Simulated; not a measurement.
All numbers below come from an electronic-structure code, DFT PBE, scalar-relativistic, plane waves, PAW. Settings: cutoff 420 eV, Γ-centred meshes spaced at most about 0.3 Å⁻¹, and about 0.25 Å⁻¹ or finer for metals (2π included), Gaussian smearing. No spin polarisation.

All energies are static (0 K, no zero-point motion).

Compare these two cells of LaF4, each relaxed at this level.

1.

```yaml
crystal:
  lattice:
    - [-2.81541, 2.81541, 2.01588]
    - [2.81541, -2.81541, 2.01588]
    - [2.81541, 2.81541, -2.01588]
  atoms:
    - { symbol: La, position: [0.00000, 0.00000, 0.00000] }
    - { symbol: F, position: [0.38921, 0.21848, 0.60769] }
    - { symbol: F, position: [0.21848, 0.61079, 0.82927] }
    - { symbol: F, position: [0.61079, 0.78152, 0.39231] }
    - { symbol: F, position: [0.78152, 0.38921, 0.17073] }
```

2.

```yaml
crystal:
  lattice:
    - [-2.33840, 2.33840, 3.32478]
    - [2.33840, -2.33840, 3.32478]
    - [2.33840, 2.33840, -3.32478]
  atoms:
    - { symbol: La, position: [0.00000, 0.00000, 0.00000] }
    - { symbol: F, position: [0.75000, 0.25000, 0.50000] }
    - { symbol: F, position: [0.25000, 0.75000, 0.50000] }
    - { symbol: F, position: [0.33101, 0.33101, 0.00000] }
    - { symbol: F, position: [0.66899, 0.66899, 0.00000] }
```

Question: Which is lower in energy, and by how much?

Answer: Cell 1 is lower, by 0.33 eV/atom. Cell 1 has space group I4/m (No. 87), 12.8 Å³/atom and no gap on its mesh; cell 2 has space group I4/mmm (No. 139), 14.5 Å³/atom and no gap. Counting F atoms around La (those within 1.25 times the shortest such distance or 1.15 times the sum of covalent radii; a plus sign parts nearer from farther groups), cell 1 has La 12 and cell 2 has La 2+8. The denser one is the lower, and pressure would at first widen the difference. In cell 1, La has 12 F at 2.51–2.64 Å; F is surrounded by 2 F at 2.41 Å, 3 La at 2.51–2.64 Å, 2 F at 2.58 Å and 5 F at 2.76–2.81 Å. In cell 2, La is surrounded by 2 F at 2.20 Å and 8 F at 2.87 Å; F on a site of symmetry -4m2 is surrounded by 4 F at 2.40 Å and 4 La at 2.87 Å; F on a site of symmetry 4mm is surrounded by 1 La at 2.20 Å, 1 F at 2.25 Å and 4 F at 2.40 Å. Both come from invented guesses. The lowest form computed isn't among them: it has space group Im-3m (No. 229), 17.6 Å³/atom and lies 58 meV/atom below the best shown.

In I4/m, I4/mmm an odd number of electrons in the primitive cell allows no gap without spin; a larger cell or a magnetic state could open one. A magnetic state wasn't ruled out in cells without spin, among them I4/m, I4/mmm. Cells relaxed within their symmetry can be saddle points. Some structure types and database cells were kept out of the candidates from the start, so a known form may be missing.
